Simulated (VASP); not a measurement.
# Si (Fd-3m) in VASP: a series of runs, part 2 of 2

VASP 6.6.1. The steps go on from the part before.

## 4. Single point, LDA

File INCAR:

```
SYSTEM = Si
  PREC = Accurate
  ENCUT = 520
  EDIFF = 1E-6
  ISMEAR = 0
  SIGMA = 0.1
  LREAL = .False.
  LASPH = .True.
  NELM = 100
  ALGO = Normal
  ISIF = 2
  LWAVE = .False.
  LCHARG = .False.
  GGA = CA
  NBANDS = 16
```

File KPOINTS:

```
Automatic mesh
0
Gamma
  6 4 6
  0 0 0
```

File POSCAR:

```
Si
1.0
    3.8194131438      0.0000000000      0.0000000000
    0.0000000000      5.4014658538      0.0000000000
    0.0000000000      0.0000000000      3.8194131438
Si
4
Direct
    0.0000000000      0.0000000000      0.0000000000
    0.5000000000      0.2500000000      0.0000000000
    0.5000000000      0.5000000000      0.4999921000
    0.0000000000      0.7500000000      0.4999921000
```

Potentials or basis: VASP PAW LDA potentials, release 64 (Si).

The run is started by

```bash
cat potpaw_LDA.64/Si/POTCAR > POTCAR
mpirun -np 1 vasp_std > vasp.out
```

OUTCAR:

```text
SYSTEM = Si
   PREC = Accurate
   ENCUT = 520
   EDIFF = 1E-6
   ISMEAR = 0
   LREAL = .False.
   LASPH = .True.
   NELM = 100
   ISIF = 2
   GGA = CA

 ion  position               nearest neighbor table
   1  0.000  0.000  0.000-   4 2.34   2 2.34   2 2.34   4 2.34
   2  0.500  0.250  0.000-   3 2.34   1 2.34   1 2.34   3 2.34
   3  0.500  0.500  0.500-   2 2.34   4 2.34   4 2.34   2 2.34
   4  0.000  0.750  0.500-   1 2.34   3 2.34   3 2.34   1 2.34

  LATTYP: Found a simple tetragonal cell.
 ALAT       =     3.8194131438
 C/A-ratio  =     1.4142135586

  Lattice vectors:

 A1 = (  -3.8194131438,   0.0000000000,   0.0000000000)
 A2 = (   0.0000000000,   0.0000000000,   3.8194131438)
 A3 = (   0.0000000000,   5.4014658538,   0.0000000000)

Analysis of symmetry for initial positions (statically):
=====================================================================
 Subroutine PRICEL returns:
 Original cell was already a primitive cell.

 Routine SETGRP: Setting up the symmetry group for a
 simple tetragonal supercell.

 Subroutine GETGRP returns: Found 16 space group operations
 (whereof  6 operations were pure point group operations)
 out of a pool of 16 trial point group operations.

The static configuration has the point symmetry C_3h.
 The point group associated with its full space group is D_4h.

Analysis of symmetry for dynamics (positions and initial velocities):
=====================================================================
 Subroutine PRICEL returns:
 Original cell was already a primitive cell.

 Routine SETGRP: Setting up the symmetry group for a
 simple tetragonal supercell.

 Subroutine GETGRP returns: Found 16 space group operations
 (whereof  6 operations were pure point group operations)
 out of a pool of 16 trial point group operations.

The dynamic configuration has the point symmetry C_3h.
 The point group associated with its full space group is D_4h.

[... 117 lines left out ...]
   ISMEAR =     0;   SIGMA  =   0.10  broadening in eV -4-tet -1-fermi 0-gaus
   EFERMI_NEDOS =   21; number of points for ismear=-14 and -15
   IALGO  =     38    algorithm
   IMIX   =      4    mixing-type and parameters
     AMIX     =   0.40;   BMIX     =  1.00
     AMIX_MAG =   1.60;   BMIX_MAG =  1.00
  volume/ion in A,a.u.               =      19.70       132.94
  Fermi-wavevector in a.u.,A,eV,Ry     =   0.962232  1.818355 12.597507  0.925891
  Thomas-Fermi vector in A             =   2.091673
   LORBIT       =      0    0 simple, 1 ext, 2 COOP (PROOUT), +10 PAW based schemes
   GGA     = CA    functional components
   LHFCALC =     F    Hartree Fock is set to
   AEXX    =    0.0000 exact exchange contribution
   IVDW    =     0    specifies the selected vdW correction
   LEPSILON=     F    determine dielectric tensor
   LRPA    =     F    only Hartree local field effects (RPA)
 non-spin polarized calculation
 Gauss-broadening in eV      SIGMA  =   0.10
  energy-cutoff  :      520.00
  volume of cell :       78.80
 maximum number of plane-waves:      2148
   NGX = 15   NGY = 21   NGZ = 15

 number of electron      16.0000001 magnetization

 Free energy of the ion-electron system (eV)
  ---------------------------------------------------
  ext. energy  EPLUGINS =         0.00000000
  ---------------------------------------------------
  free energy    TOTEN  =       -23.82139417 eV

  energy without entropy =      -23.82138908  energy(sigma->0) =      -23.82139162

 E-fermi :   6.1866     XC(G=0):  -9.6657

 val. band max:        5.9393528352   @ k =   0.0000   0.0000   0.0000
 cond. band min:       6.4267451693   @ k =   0.0000   0.2500   0.0000
 fundamental gap:      0.4873923341
 Fermi energy:         6.1865768636

 k-point     1 :       0.0000    0.0000    0.0000
  band No.  band energies     occupation
      1      -6.1302      2.00000
      2      -1.9274      2.00000
      3      -1.9274      2.00000
      4       3.0434      2.00000
      5       3.0434      2.00000
      6       5.9385      1.99955
[... 433 lines left out ...]
      3      -1.1260      2.00000
      4       0.5270      2.00000
      5       1.4398      2.00000
      6       2.6604      2.00000
[... 8 lines left out ...]
     15      13.0825      0.00000
     16      13.1814      0.00000

 [... further k-points ...]
[... 5 lines left out ...]
  --------------------------------------------------------------------------------------
  -------------------------------------------------------------------------------------
  Total        0.0982790     -0.0441509      0.0982790      0.0000000     -0.0000000      0.0000000
  in kB        1.9983254     -0.8977290      1.9983254      0.0000000     -0.0000000      0.0000000
  external PRESSURE =       1.0329739 kB  Pullay stress =       0.0000000 kB

 VOLUME and BASIS-vectors are now :
 -----------------------------------------------------------------------------
  energy-cutoff  :      520.00
  volume of cell :       78.80
      direct lattice vectors                 reciprocal lattice vectors
     3.819413144  0.000000000  0.000000000     0.261820327  0.000000000  0.000000000
     0.000000000  5.401465854  0.000000000     0.000000000  0.185134929  0.000000000
     0.000000000  0.000000000  3.819413144     0.000000000  0.000000000  0.261820327

 POSITION                                       TOTAL-FORCE (eV/Angst)
 -----------------------------------------------------------------------------------
      0.00000      0.00000      0.00000        -0.000000      0.000060     -0.001793
      1.90971      1.35037      0.00000         0.000000      0.000060     -0.001793
      1.90971      2.70073      1.90968         0.000000     -0.000060      0.001793
      0.00000      4.05110      1.90968         0.000000     -0.000060      0.001793
 -----------------------------------------------------------------------------------
    total drift:                               -0.000000      0.000154      0.003580

  FREE ENERGIE OF THE ION-ELECTRON SYSTEM (eV)
  ---------------------------------------------------
  free  energy   TOTEN  =       -23.8213941688 eV

  energy  without entropy=      -23.8213890806  energy(sigma->0) =      -23.82139162
```

OSZICAR:

```text
N       E                     dE             d eps       ncg     rms          rms(c)
DAV:   1     0.206650823614E+02    0.20665E+02   -0.58893E+03   960   0.799E+02
DAV:   2    -0.226325092968E+02   -0.43298E+02   -0.39209E+02  1344   0.119E+02
DAV:   3    -0.243487386993E+02   -0.17162E+01   -0.17072E+01  1312   0.218E+01
DAV:   4    -0.243688414853E+02   -0.20103E-01   -0.20100E-01  1184   0.308E+00
DAV:   5    -0.243692043998E+02   -0.36291E-03   -0.36290E-03  1320   0.387E-01    0.724E+00
DAV:   6    -0.239914524089E+02    0.37775E+00   -0.15282E-01  1104   0.181E+00    0.435E+00
DAV:   7    -0.238210267892E+02    0.17043E+00   -0.29458E-01  1096   0.255E+00    0.318E-01
DAV:   8    -0.238214491253E+02   -0.42234E-03   -0.23404E-02  1144   0.782E-01    0.957E-02
DAV:   9    -0.238213677661E+02    0.81359E-04   -0.67569E-04  1232   0.140E-01    0.811E-02
DAV:  10    -0.238213935542E+02   -0.25788E-04   -0.67153E-05  1160   0.442E-02    0.700E-02
DAV:  11    -0.238213941688E+02   -0.61455E-06   -0.44814E-06  1176   0.114E-02
   1 F= -.23821394E+02 E0= -.23821392E+02  d E =-.508817E-05
```

Wall time 8.5 s (1 thread of Intel Xeon 6975P-C (Granite Rapids), shared host); peak memory 0.15 GiB.

What came out:

```
Free energy            : -23.8214 eV
Pressure               : 0.1 GPa
Band gap on the k mesh : 0.49 eV
```

Caveat: the run breaks the cell's symmetry a little.
